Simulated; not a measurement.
Method: DFT PBE, scalar-relativistic, plane waves, PAW. All cells share a 420 eV cutoff and Γ-centred k meshes spaced about 0.3 Å⁻¹ or finer (0.25 for metals, 2π included). Collinear spin where magnetic atoms keep a moment.

These relaxed cells of RuRh3N4 both derive from the zinc-blende structure, more or less distorted, and differ in how Ru and Rh are arranged on its sites.

Cell 1. (no moments)

```xyz
8
Lattice="4.5840 0.0000 0.0000 0.0000 4.5840 0.0000 0.0000 0.0000 4.5840" Properties=species:S:1:pos:R:3 pbc="T T T"
Ru    0.0000    0.0000    0.0000
Rh    2.2920    2.2920    0.0000
Rh    2.2920    0.0000    2.2920
Rh    0.0000    2.2920    2.2920
N     3.4686    3.4686    1.1154
N     3.4686    1.1154    3.4686
N     1.1154    3.4686    3.4686
N     1.1154    1.1154    1.1154
```

Cell 2. (no moments)

```xyz
8
Lattice="4.5183 0.0000 0.0000 0.0403 4.5423 0.0000 1.9555 1.9806 4.5636" Properties=species:S:1:pos:R:3 pbc="T T T"
Ru    2.0203    2.1299    4.4939
Rh    2.2461    2.0932    0.1611
Rh    2.2804    4.3011    2.1432
Rh    4.0778    2.1435    2.3406
N     0.9438    1.0964    1.3272
N     3.5329    3.4298    0.8866
N     3.2160    5.3844    3.5599
N     5.4598    3.2420    3.3421
```

Question: Which ordering is lower in energy, and by how much?

Answer: Cell 2 (P1) is lower; cell 1 (P-43m) lies 17 meV/atom higher. Cell 2, 11.7 Å³/atom, no gap on its mesh: Ru has 4 N at 1.90–1.97 Å and 8 Rh at 2.93–3.27 Å; Rh on its first site has 4 N at 1.99–2.05 Å, 5 Rh at 2.85–3.23 Å and 2 Ru at 2.93–3.05 Å; around Rh on its second site lie 4 N at 1.98–2.09 Å, 5 Rh at 2.82–3.23 Å and 3 Ru at 3.13–3.25 Å; N on its first site has 1 Ru at 1.90 Å and 3 Rh at 2.01–2.03 Å; 4 more sites not described. Cell 1, 12.0 Å³/atom, no gap on its mesh: Ru has 4 N at 1.93 Å; Rh has 4 N at 2.00 Å; N has 1 Ru at 1.93 Å and 3 Rh at 2.00 Å.

For metals, differences of a few meV/atom aren't resolved. Trial moments fell under 0.15 μB along the way in P-43m; another start might hold them. With atoms moved at random, cell 2 came back. Cell 1 had no clear such test and can be a saddle point. Other orderings may lie lower.

Wall times, where recorded: PBE cell relaxation (3 runs, 8 atoms), 18 s to 12 min each on one thread; PBE phonon run, 11 min on 3 threads. They ran on Intel Xeon 6975P-C (Granite Rapids). Launch command of the longest: `dft run input.yaml --threads 1 --pin off --max-ram 2560MiB --backend cpu --events-out ev --progress --plain --runs-dir out`. The times give a sense of scale, and aren't a controlled comparison. The hosts were shared, and the program was a development build.
